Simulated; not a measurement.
# LaSi2 (ThSi2 type): how the settings move a single-point run

Aim: see which settings change the result for LaSi2 (ThSi2 type), by how much, and at what cost.

Method: reference: DFT PBE, spin-orbit coupling, plane waves, PAW.

1 further run of the same task is left out (it didn't finish).

## Step 1: Starting point

The structure is tetragonal, space group I4_1/amd (No. 141). The conventional cell has a = 4.332 Å, b = 4.332 Å, c = 13.916 Å, α = 90.00°, β = 90.00°, γ = 90.00°. Around La (site symmetry -4m2) lie 12 Si at 3.16 to 3.28 Å. Around Si (site symmetry 2mm) lie 3 Si at 2.36 to 2.44 Å and 6 La at 3.16 to 3.28 Å.

Coordinates:

```cif
data_structure
_symmetry_space_group_name_H-M 'P 1'
_symmetry_Int_Tables_number 1
_cell_length_a 7.6022
_cell_length_b 7.6022
_cell_length_c 7.6022
_cell_angle_alpha 146.894
_cell_angle_beta 146.894
_cell_angle_gamma 47.520
_cell_volume 130.55
loop_
_atom_site_label
_atom_site_type_symbol
_atom_site_fract_x
_atom_site_fract_y
_atom_site_fract_z
_atom_site_occupancy
La1 La 0.00000 0.00000 0.00000 1
La2 La 0.75000 0.25000 0.50000 1
Si1 Si 0.41515 0.41515 0.00000 1
Si2 Si 0.16515 0.66515 0.50000 1
Si3 Si 0.33485 0.83485 0.50000 1
Si4 Si 0.58485 0.58485 0.00000 1
```

## Step 2: Reference

input.yaml

```yaml
crystal:
  lattice:
    - [-2.1658560299, 2.1658560299, 6.9578198592]
    - [2.1658560299, -2.1658560299, 6.9578198592]
    - [2.1658560299, 2.1658560299, -6.9578198592]
  atoms:
    - { symbol: La, position: [0.0, 0.0, 0.0] }
    - { symbol: La, position: [0.75, 0.25, 0.5] }
    - { symbol: Si, position: [0.4151487874, 0.4151487874, 0.0] }
    - { symbol: Si, position: [0.1651487874, 0.6651487874, 0.5] }
    - { symbol: Si, position: [0.3348512126, 0.8348512126, 0.5] }
    - { symbol: Si, position: [0.5848512126, 0.5848512126, 0.0] }
basis:
  ecutwfc: 420
  ecutrho_ratio: 4
kpoints:
  mp_grid: { grid: [10, 10, 10] }
  band_path:
    path:
      - [[0.0, 0.0, 0.0], [0.0, 0.0, 0.5], [0.25, 0.25, 0.25], [0.0, 0.5, 0.0], [0.0, 0.0, 0.0], [0.5, 0.5, -0.5], [0.27422439, 0.72577561, -0.27422439]]
      - [[-0.27422439, 0.27422439, 0.27422439], [0.0, 0.0, 0.0]]
      - [[0.0, 0.0, 0.5], [-0.04844878, 0.04844878, 0.5]]
      - [[0.5, 0.5, -0.04844878], [0.5, 0.5, -0.5]]
    npoints: 10
hamiltonian:
  xc: pbe
scf:
  occupations: { method: gaussian, width: 0.05 }
  n_extra_bands: 42
output:
  forces: true
  stress: true
  eigenvalues: true
  populations: true
  hubbard: { sites: [{ species: La, l: f }] }
  dos: { projected: true, de: 0.02, nscf_kmesh: { grid: [15, 15, 15] } }
  bader: false
  write_density: true
  write_potential: true
  elf: true
  volumetric_format: npy
magnetization:
  noncollinear: true
  spin_orbit: true
checkpoint:
  read: start.run
  write: ck
  compress: false
  write_wavefunctions: false
  write_every: 100000
```

Command:

```bash
> dft run input.yaml --threads 4 --pin off --max-ram 8192MiB --backend cpu --events-out ev --progress --plain --runs-dir out
```

From the output:

```text
[...]
Basis set: ecut = 420 eV, 2551 PW (Γ), FFT grids on a1+a3, a2+a3, a3, exchange–correlation on 60×60×108 points (8 copies of the dense FFT grid, shifted against one another)
[...]
Magnetic group: BNS 141.552 (UNI 1212), of the structure as read, at distance tolerance 5.1e-5 Å
k-points: 102 of 1000
[...]
SCF iter   1: F=—  HF=-15058.059025 eV  |F-HF|=—  |Δ(HF+E_count)|=         —  Δρ=4.10e-7  dr2=3.28e-10  dr2_m=0.00e0 (ungated)  ethr=1.51e-7  |M|=0.00e0 ∫|m|=0.00e0 μB  |m|>n=0.0e0 m-floor=0.0e0 τ_xc=0.0e0  β_m=0.30  ⟨swp⟩=3.2  Hψ=33329  notcnv=0
[...]
preconditioner: auto → Kerker (q_TF=auto, 2.221 Å⁻¹)  [metal: Δε(μ)=0.018 eV  Ē_g=10.968 eV  σ=0.050 eV  W_gap=0.20  n_scr=24 (ndim 8)  ℏωp=18.9 eV  f_vac=0.000  D(μ)=2.93/eV (n_scr^D=20)]
[...]
SCF iter   2: F=-15058.059025 eV  HF=-15058.059025 eV  |F-HF|=5.64e-11  |Δ(HF+E_count)|=   9.31e-9  Δρ=1.91e-7  dr2=7.93e-11  dr2_m=0.00e0 (ungated)  ethr=1.00e-12  |M|=0.00e0 ∫|m|=0.00e0 μB  |m|>n=0.0e0 m-floor=0.0e0 τ_xc=0.0e0  ⟨swp⟩=11.5  Hψ=22250  notcnv=0
[...]
SCF converged after 2 iterations
Magnetization: |M| = 0.0000 μB,  M = (+0.0000, +0.0000, +0.0000) μB
[...]
Free energy (F): -15058.059025 eV
[...]
E sigma→0 (E₀):  -15058.057195 eV
[...]
Fermi energy:    10.873826 eV
[...]
  P = ⅓ Tr σ = -0.0458 GPa (-0.458 kbar)
[...]
```

It took 2.5 min on 4 threads of Intel Xeon 6975P-C (Granite Rapids), shared host; peak memory 3.5 GiB.

## Step 3: Changing settings: mp_grid.grid [5, 5, 5]

input.yaml

```yaml
crystal:
  lattice:
    - [-2.1658560299, 2.1658560299, 6.9578198592]
    - [2.1658560299, -2.1658560299, 6.9578198592]
    - [2.1658560299, 2.1658560299, -6.9578198592]
  atoms:
    - { symbol: La, position: [0.0, 0.0, 0.0] }
    - { symbol: La, position: [0.75, 0.25, 0.5] }
    - { symbol: Si, position: [0.4151487874, 0.4151487874, 0.0] }
    - { symbol: Si, position: [0.1651487874, 0.6651487874, 0.5] }
    - { symbol: Si, position: [0.3348512126, 0.8348512126, 0.5] }
    - { symbol: Si, position: [0.5848512126, 0.5848512126, 0.0] }
basis:
  ecutwfc: 420
  ecutrho_ratio: 4
kpoints:
  mp_grid: { grid: [5, 5, 5] }
hamiltonian:
  xc: pbe
scf:
  occupations: { method: gaussian, width: 0.05 }
output:
  forces: true
  stress: true
magnetization:
  noncollinear: true
  spin_orbit: true
```

Command:

```bash
> dft run input.yaml --threads 4 --pin off --max-ram 8192MiB --backend cpu --events-out ev --progress --plain --runs-dir out
```

Log, cut to the lines that bear on the results:

```text
Warning: RAYON_NUM_THREADS=4 ignored (pool sized by the plan → 4); use --threads N
[...]
Pseudopotentials: kind: paw_fr
Pseudopotential: La, paw_fr, valence charge 11, recommended cutoff 420 eV (normal), La.paw#standard-fr
Pseudopotential: Si, paw_fr, valence charge 4, recommended cutoff 420 eV (normal), Si.paw#standard-fr
Functional definition: PBE
[...]
non-collinear run that drives no moment, with spin-orbit: no starting moment large enough to seed its density (crystal.atoms[].spin), no starting occupations that ask for one, no magnetisation constraint and no magnetic field, so the semilocal B_xc is pinned to zero
Crystal: 6 atoms, lattice volume = 130.555 Å³
Basis set: ecut = 420 eV, 2551 PW (Γ), FFT grids on a1+a3, a2+a3, a3, exchange–correlation on 60×60×108 points (8 copies of the dense FFT grid, shifted against one another)
Bands: 50, of which v1, the nominal top of the filled ones, is band 38 counted from 1 (37 counted from 0)
Symmetry: 16 space group operations + 16 with time reversal
Magnetic group: BNS 141.552 (UNI 1212), of the structure as read, at distance tolerance 5.1e-5 Å
k-points: 18 of 125
Projection manifold: j_resolved (fully-relativistic pseudo-atomic orbitals)
[...]
SCF iter   1: F=—  HF=-15058.191846 eV  |F-HF|=—  |Δ(HF+E_count)|=         —  Δρ=2.12e-2  dr2=5.41e-1  dr2_m=0.00e0 (ungated)  ethr=3.10e-3  |M|=0.00e0 ∫|m|=0.00e0 μB  |m|>n=0.0e0 m-floor=0.0e0 τ_xc=0.0e0  β_m=0.30  ⟨swp⟩=6.4  Hψ=2923  notcnv=0  defer=2
[...]
SCF iter   7: F=-15058.072186 eV  HF=-15058.072186 eV  |F-HF|=2.49e-9  |Δ(HF+E_count)|=   3.02e-8  Δρ=4.58e-6  dr2=3.86e-8  dr2_m=0.00e0 (ungated)  ethr=2.63e-10  |M|=0.00e0 ∫|m|=0.00e0 μB  |m|>n=0.0e0 m-floor=0.0e0 τ_xc=0.0e0  ⟨swp⟩=4.2  Hψ=1560  notcnv=0
[...]
SCF converged after 7 iterations
Magnetization: |M| = 0.0000 μB,  M = (+0.0000, +0.0000, +0.0000) μB
Absolute magnetization: 0.0000 μB (∫|m|)
  site 0: m = (+0.0000, +0.0000, +0.0000) μB, |m| = 0.0000 μB  (R = 1.30 Å)
  site 1: m = (+0.0000, +0.0000, +0.0000) μB, |m| = 0.0000 μB  (R = 1.30 Å)
  site 2: m = (+0.0000, +0.0000, +0.0000) μB, |m| = 0.0000 μB  (R = 0.97 Å)
  site 3: m = (+0.0000, +0.0000, +0.0000) μB, |m| = 0.0000 μB  (R = 0.97 Å)
  site 4: m = (+0.0000, +0.0000, +0.0000) μB, |m| = 0.0000 μB  (R = 0.97 Å)
  site 5: m = (+0.0000, +0.0000, +0.0000) μB, |m| = 0.0000 μB  (R = 0.97 Å)
Free energy (F): -15058.072186 eV
[...]
E sigma→0 (E₀):  -15058.071205 eV
Entropy (-TS):   -0.001962 eV (-0.327 meV/atom)
Fermi energy:    10.886004 eV
[...]
--- Forces (eV/Å), atoms counted from 1 ---
  atom   1  La    -0.00000000    -0.00000000     0.00000000
  atom   2  La     0.00000000     0.00000000     0.00000000
  atom   3  Si     0.00000000    -0.00000000     0.06116510
  atom   4  Si     0.00000000    -0.00000000     0.06116510
  atom   5  Si     0.00000000     0.00000000    -0.06116510
  atom   6  Si     0.00000000     0.00000000    -0.06116510
[...]
--- Stress (GPa, compression-positive) ---
       -0.429886      -0.000000       0.000000
       -0.000000      -0.429886       0.000000
        0.000000       0.000000       0.407458
  P = ⅓ Tr σ = -0.1508 GPa (-1.508 kbar)
```

Run time: 3.7 s. Hardware: 4 threads of Intel Xeon 6975P-C (Granite Rapids), shared host; peak memory 1 GiB.

Changing the k-point mesh moves the energy by -2.2 meV/atom, and the largest force goes from 0.00 to 0.06 eV/Å. Sampling errors of the energy have no fixed sign.

## Step 4: Changing settings: occupations.width 0.01

input.yaml

```yaml
crystal:
  lattice:
    - [-2.1658560299, 2.1658560299, 6.9578198592]
    - [2.1658560299, -2.1658560299, 6.9578198592]
    - [2.1658560299, 2.1658560299, -6.9578198592]
  atoms:
    - { symbol: La, position: [0.0, 0.0, 0.0] }
    - { symbol: La, position: [0.75, 0.25, 0.5] }
    - { symbol: Si, position: [0.4151487874, 0.4151487874, 0.0] }
    - { symbol: Si, position: [0.1651487874, 0.6651487874, 0.5] }
    - { symbol: Si, position: [0.3348512126, 0.8348512126, 0.5] }
    - { symbol: Si, position: [0.5848512126, 0.5848512126, 0.0] }
basis:
  ecutwfc: 420
  ecutrho_ratio: 4
kpoints:
  mp_grid: { grid: [10, 10, 10] }
hamiltonian:
  xc: pbe
scf:
  occupations: { method: gaussian, width: 0.01 }
output:
  forces: true
  stress: true
magnetization:
  noncollinear: true
  spin_orbit: true
```

Command:

```bash
> dft run input.yaml --threads 4 --pin off --max-ram 8192MiB --backend cpu --events-out ev --progress --plain --runs-dir out
```

Log, cut to the lines that bear on the results:

```text
Warning: RAYON_NUM_THREADS=4 ignored (pool sized by the plan → 4); use --threads N
[...]
[... 4 set-up lines as earlier in the session ...]
[...]
non-collinear run that drives no moment, with spin-orbit: no starting moment large enough to seed its density (crystal.atoms[].spin), no starting occupations that ask for one, no magnetisation constraint and no magnetic field, so the semilocal B_xc is pinned to zero
Crystal: 6 atoms, lattice volume = 130.555 Å³
Basis set: ecut = 420 eV, 2551 PW (Γ), FFT grids on a1+a3, a2+a3, a3, exchange–correlation on 60×60×108 points (8 copies of the dense FFT grid, shifted against one another)
[...]
  site 2: m = (+0.0000, +0.0000, +0.0000) μB, |m| = 0.0000 μB  (R = 0.97 Å)
  site 3: m = (+0.0000, +0.0000, +0.0000) μB, |m| = 0.0000 μB  (R = 0.97 Å)
  site 4: m = (+0.0000, +0.0000, +0.0000) μB, |m| = 0.0000 μB  (R = 0.97 Å)
  site 5: m = (+0.0000, +0.0000, +0.0000) μB, |m| = 0.0000 μB  (R = 0.97 Å)
Free energy (F): -15058.057360 eV
[...]
E sigma→0 (E₀):  -15058.057286 eV
Entropy (-TS):   -0.000149 eV (-0.025 meV/atom)
Fermi energy:    10.864222 eV
[...]
--- Forces (eV/Å), atoms counted from 1 ---
  atom   1  La     0.00000000    -0.00000000     0.00000000
  atom   2  La    -0.00000000     0.00000000     0.00000000
  atom   3  Si    -0.00000000     0.00000000    -0.00602874
  atom   4  Si     0.00000000     0.00000000    -0.00602874
  atom   5  Si     0.00000000    -0.00000000     0.00602874
  atom   6  Si     0.00000000     0.00000000     0.00602874
[...]
--- Stress (GPa, compression-positive) ---
       -0.076395       0.000000       0.000000
        0.000000      -0.076395      -0.000000
       -0.000000      -0.000000       0.023520
  P = ⅓ Tr σ = -0.0431 GPa (-0.431 kbar)
```

It took 16 s on 4 threads of Intel Xeon 6975P-C (Granite Rapids), shared host; peak memory 1.6 GiB.

Changing the smearing leaves the energy as it was (0.0 meV/atom).

## Step 5: Changed: mp_grid.grid [7, 7, 7], mp_grid.shift [0.5, 0.5, 0.5]

input.yaml

```yaml
crystal:
  lattice:
    - [-2.1658560299, 2.1658560299, 6.9578198592]
    - [2.1658560299, -2.1658560299, 6.9578198592]
    - [2.1658560299, 2.1658560299, -6.9578198592]
  atoms:
    - { symbol: La, position: [0.0, 0.0, 0.0] }
    - { symbol: La, position: [0.75, 0.25, 0.5] }
    - { symbol: Si, position: [0.4151487874, 0.4151487874, 0.0] }
    - { symbol: Si, position: [0.1651487874, 0.6651487874, 0.5] }
    - { symbol: Si, position: [0.3348512126, 0.8348512126, 0.5] }
    - { symbol: Si, position: [0.5848512126, 0.5848512126, 0.0] }
basis:
  ecutwfc: 420
  ecutrho_ratio: 4
kpoints:
  mp_grid: { grid: [7, 7, 7], shift: [0.5, 0.5, 0.5] }
hamiltonian:
  xc: pbe
scf:
  occupations: { method: gaussian, width: 0.05 }
output:
  forces: true
  stress: true
magnetization:
  noncollinear: true
  spin_orbit: true
```

Command:

```bash
> dft run input.yaml --threads 4 --pin off --max-ram 8192MiB --backend cpu --events-out ev --progress --plain --runs-dir out
```

Log, cut to the lines that bear on the results:

```text
Warning: RAYON_NUM_THREADS=4 ignored (pool sized by the plan → 4); use --threads N
[...]
[... 4 set-up lines as earlier in the session ...]
[...]
non-collinear run that drives no moment, with spin-orbit: no starting moment large enough to seed its density (crystal.atoms[].spin), no starting occupations that ask for one, no magnetisation constraint and no magnetic field, so the semilocal B_xc is pinned to zero
Crystal: 6 atoms, lattice volume = 130.555 Å³
Basis set: ecut = 420 eV, 2551 PW (Γ), FFT grids on a1+a3, a2+a3, a3, exchange–correlation on 60×60×108 points (8 copies of the dense FFT grid, shifted against one another)
[...]
  site 2: m = (+0.0000, +0.0000, +0.0000) μB, |m| = 0.0000 μB  (R = 0.97 Å)
  site 3: m = (+0.0000, +0.0000, +0.0000) μB, |m| = 0.0000 μB  (R = 0.97 Å)
  site 4: m = (+0.0000, +0.0000, +0.0000) μB, |m| = 0.0000 μB  (R = 0.97 Å)
  site 5: m = (+0.0000, +0.0000, +0.0000) μB, |m| = 0.0000 μB  (R = 0.97 Å)
Free energy (F): -15058.056562 eV
[...]
E sigma→0 (E₀):  -15058.054425 eV
Entropy (-TS):   -0.004274 eV (-0.712 meV/atom)
Fermi energy:    10.826121 eV
[...]
--- Forces (eV/Å), atoms counted from 1 ---
  atom   1  La     0.00000000     0.00000000     0.00000000
  atom   2  La     0.00000000     0.00000000     0.00000000
  atom   3  Si     0.00000000     0.00000000     0.00011018
  atom   4  Si    -0.00000000     0.00000000     0.00011018
  atom   5  Si     0.00000000     0.00000000    -0.00011018
  atom   6  Si     0.00000000    -0.00000000    -0.00011018
[...]
--- Stress (GPa, compression-positive) ---
        0.212550       0.000000       0.000000
        0.000000       0.212550       0.000000
        0.000000      -0.000000      -0.528244
  P = ⅓ Tr σ = -0.0344 GPa (-0.344 kbar)
```

Wall time 7.5 s (4 threads of Intel Xeon 6975P-C (Granite Rapids), shared host); peak memory 1.2 GiB.

Changing the k-point mesh hardly moves the energy: +0.4 meV/atom.

## Step 6: Changing settings: xc_grid 3, xc lda

input.yaml

```yaml
crystal:
  lattice:
    - [-2.1658560299, 2.1658560299, 6.9578198592]
    - [2.1658560299, -2.1658560299, 6.9578198592]
    - [2.1658560299, 2.1658560299, -6.9578198592]
  atoms:
    - { symbol: La, position: [0.0, 0.0, 0.0] }
    - { symbol: La, position: [0.75, 0.25, 0.5] }
    - { symbol: Si, position: [0.4151487874, 0.4151487874, 0.0] }
    - { symbol: Si, position: [0.1651487874, 0.6651487874, 0.5] }
    - { symbol: Si, position: [0.3348512126, 0.8348512126, 0.5] }
    - { symbol: Si, position: [0.5848512126, 0.5848512126, 0.0] }
basis:
  ecutwfc: 420
  ecutrho_ratio: 4
  xc_grid: 3
kpoints:
  mp_grid: { grid: [10, 10, 10] }
hamiltonian:
  xc: lda
scf:
  occupations: { method: gaussian, width: 0.05 }
output:
  forces: true
  stress: true
magnetization:
  noncollinear: true
  spin_orbit: true
```

Command:

```bash
> dft run input.yaml --threads 4 --pin off --max-ram 8192MiB --backend cpu --events-out ev --progress --plain --runs-dir out
```

Log, cut to the lines that bear on the results:

```text
Warning: RAYON_NUM_THREADS=4 ignored (pool sized by the plan → 4); use --threads N
[...]
[... 3 set-up lines as earlier in the session ...]
Functional definition: SPW92
[...]
non-collinear run that drives no moment, with spin-orbit: no starting moment large enough to seed its density (crystal.atoms[].spin), no starting occupations that ask for one, no magnetisation constraint and no magnetic field, so the semilocal B_xc is pinned to zero
Crystal: 6 atoms, lattice volume = 130.555 Å³
Basis set: ecut = 420 eV, 2551 PW (Γ), FFT grids on a1+a3, a2+a3, a3, exchange–correlation on 90×90×162 points (27 copies of the dense FFT grid, shifted against one another)
[...]
  site 2: m = (+0.0000, +0.0000, +0.0000) μB, |m| = 0.0000 μB  (R = 0.97 Å)
  site 3: m = (+0.0000, +0.0000, +0.0000) μB, |m| = 0.0000 μB  (R = 0.97 Å)
  site 4: m = (+0.0000, +0.0000, +0.0000) μB, |m| = 0.0000 μB  (R = 0.97 Å)
  site 5: m = (+0.0000, +0.0000, +0.0000) μB, |m| = 0.0000 μB  (R = 0.97 Å)
Free energy (F): -14601.352832 eV
[...]
E sigma→0 (E₀):  -14601.350946 eV
Entropy (-TS):   -0.003772 eV (-0.629 meV/atom)
Fermi energy:    10.626278 eV
[...]
--- Forces (eV/Å), atoms counted from 1 ---
  atom   1  La     0.00000000     0.00000000     0.00000000
  atom   2  La     0.00000000     0.00000000     0.00000000
  atom   3  Si    -0.00000000    -0.00000000    -0.00446284
  atom   4  Si    -0.00000000    -0.00000000    -0.00446284
  atom   5  Si     0.00000000    -0.00000000     0.00446284
  atom   6  Si     0.00000000    -0.00000000     0.00446284
[...]
--- Stress (GPa, compression-positive) ---
       -4.329267       0.000000       0.000000
        0.000000      -4.329267      -0.000000
        0.000000       0.000000      -4.448214
  P = ⅓ Tr σ = -4.3689 GPa (-43.689 kbar)
```

It took 17 s on 4 threads of Intel Xeon 6975P-C (Granite Rapids), shared host; peak memory 1.6 GiB.

Total energies don't compare across a change of functional; the pressure goes from 0.0 to -4.4 GPa. The numerical grids changed too.

## Step 7: Changing settings: dispersion d3bj, hubbard.sites [{species: La, l: f, u_eff: 2.0}], hubbard.double_counting fll, lower_state_search light

input.yaml

```yaml
crystal:
  lattice:
    - [-2.1658560299, 2.1658560299, 6.9578198592]
    - [2.1658560299, -2.1658560299, 6.9578198592]
    - [2.1658560299, 2.1658560299, -6.9578198592]
  atoms:
    - { symbol: La, position: [0.0, 0.0, 0.0] }
    - { symbol: La, position: [0.75, 0.25, 0.5] }
    - { symbol: Si, position: [0.4151487874, 0.4151487874, 0.0] }
    - { symbol: Si, position: [0.1651487874, 0.6651487874, 0.5] }
    - { symbol: Si, position: [0.3348512126, 0.8348512126, 0.5] }
    - { symbol: Si, position: [0.5848512126, 0.5848512126, 0.0] }
basis:
  ecutwfc: 420
  ecutrho_ratio: 4
kpoints:
  mp_grid: { grid: [10, 10, 10] }
hamiltonian:
  xc: pbe
  dispersion: d3bj
  hubbard: { sites: [{ species: La, l: f, u_eff: 2.0 }], double_counting: fll }
scf:
  occupations: { method: gaussian, width: 0.05 }
  lower_state_search: light
output:
  forces: true
  stress: true
  write_density: true
  write_potential: true
  elf: true
  volumetric_format: npy
magnetization:
  noncollinear: true
  spin_orbit: true
```

Command:

```bash
> dft run input.yaml --threads 4 --pin off --max-ram 8192MiB --backend cpu --events-out ev --progress --plain --runs-dir out
```

Log, cut to the lines that bear on the results:

```text
Warning: RAYON_NUM_THREADS=4 ignored (pool sized by the plan → 4); use --threads N
[...]
La: projections on atomic orbitals take those of the free atom [Kr 4d10] 4f0 5s2 5p6 5d1 6s2, of charge +0.00 (hamiltonian.pseudopotentials.projection_atoms); the dataset's partial waves leave at most 8.5e-6 of an orbital's norm unspanned inside its sphere
Si: projections on atomic orbitals take those of the free atom [Ne] 3s2 3p2, of charge +0.00 (hamiltonian.pseudopotentials.projection_atoms); the dataset's partial waves leave at most 5.1e-12 of an orbital's norm unspanned inside its sphere
[...]
[... 4 set-up lines as earlier in the session ...]
[...]
  shell 0: Tr N=0.1435  μ_S=(+0.0000, +0.0000, +0.0000)  μ_L=(-0.0000, -0.0000, -0.0000)  μ=(-0.0000, -0.0000, -0.0000)  ν=0.0008 along (-0.000, -0.000, +1.000)
  shell 1: Tr N=0.1435  μ_S=(+0.0000, +0.0000, +0.0000)  μ_L=(+0.0000, -0.0000, +0.0000)  μ=(+0.0000, -0.0000, +0.0000)  ν=0.0008 along (-0.000, +0.000, +1.000)
--- Forces (eV/Å), atoms counted from 1 ---
  atom   1  La     0.00000000    -0.00000000     0.00000000
  atom   2  La    -0.00000000     0.00000000     0.00000000
  atom   3  Si     0.00000000    -0.00000000    -0.01523723
  atom   4  Si    -0.00000000     0.00000000    -0.01523723
  atom   5  Si     0.00000000     0.00000000     0.01523723
  atom   6  Si    -0.00000000    -0.00000000     0.01523723
[...]
--- Stress (GPa, compression-positive) ---
       -2.706728       0.000000      -0.000000
        0.000000      -2.706728       0.000000
       -0.000000       0.000000      -2.787987
  P = ⅓ Tr σ = -2.7338 GPa (-27.338 kbar)
--- Band table (eV; the first three rows and the last of 102) ---
[...]
Occupation matrices written to <dir>
```

Wall time 50 s (4 threads of Intel Xeon 6975P-C (Granite Rapids), shared host); peak memory 3.1 GiB.

Changing the dispersion term, Hubbard U and search for lower states moves the energy by -349.5 meV/atom, and the pressure goes from 0.0 to -2.7 GPa. The U term adds an energy of its own, so the shift says nothing about which run is better. The dispersion term itself accounts for -406.6 meV/atom of it.

## Step 8: All runs together

```tsv
run	ending	energy change	pressure (GPa)	gap (eV)	force (eV/Å)	cycles	time
reference	converged	0	0.0	0.00	0.00	-	2.5 min
1: mp_grid.grid [5, 5, 5]	converged	-2.2 meV/atom	-0.2	0.00	0.06	7	3.7 s
2: occupations.width 0.01	converged	0.0 meV/atom (σ→0)	0.0	0.00	0.01	7	16 s
3: mp_grid.grid [7, 7, 7], mp_grid.shift [0.5, 0.5, 0.5]	converged	+0.4 meV/atom	0.0	0.00	0.00	7	7.5 s
4: xc_grid 3, xc lda	converged	not comparable	-4.4	0.00	0.00	7	17 s
5: dispersion d3bj, hubbard.sites [{species: La, l: f, u_eff: 2.0}], hubbard.double_counting fll, lower_state_search light	converged	-349.5 meV/atom (U changed: no physical gain or loss) (offset of the dispersion model)	-2.7	0.00	0.02	7	50 s
```

Times don't compare one to one where runs were asked for different outputs or read a saved state (see the inputs); cycles may leave out searches for a lower state.

Residual by cycle in the longest SCF loop of each run; runs are numbered as in the table. The quantity is the density residual dr2, in eV.

```tsv
cycle	reference	run 1	run 2	run 3	run 4	run 5
1	3.3e-10	0.541	0.537	0.537	0.514	0.511
2	7.9e-11	0.305	0.302	0.303	0.275	0.296
3	-	0.00296	0.00313	0.00289	0.00357	0.00266
4	-	3.9e-4	3.5e-4	3.8e-4	3.9e-4	2.5e-4
5	-	1.4e-5	1.6e-5	1.6e-5	3.1e-5	7.6e-6
6	-	4.8e-7	7.5e-7	6.1e-7	9.0e-7	2.9e-7
7	-	3.9e-8	5.2e-8	4.8e-8	4.8e-8	1.3e-8
```

**Reading.** A changed U is a change of model: its shifts are not errors of convergence.
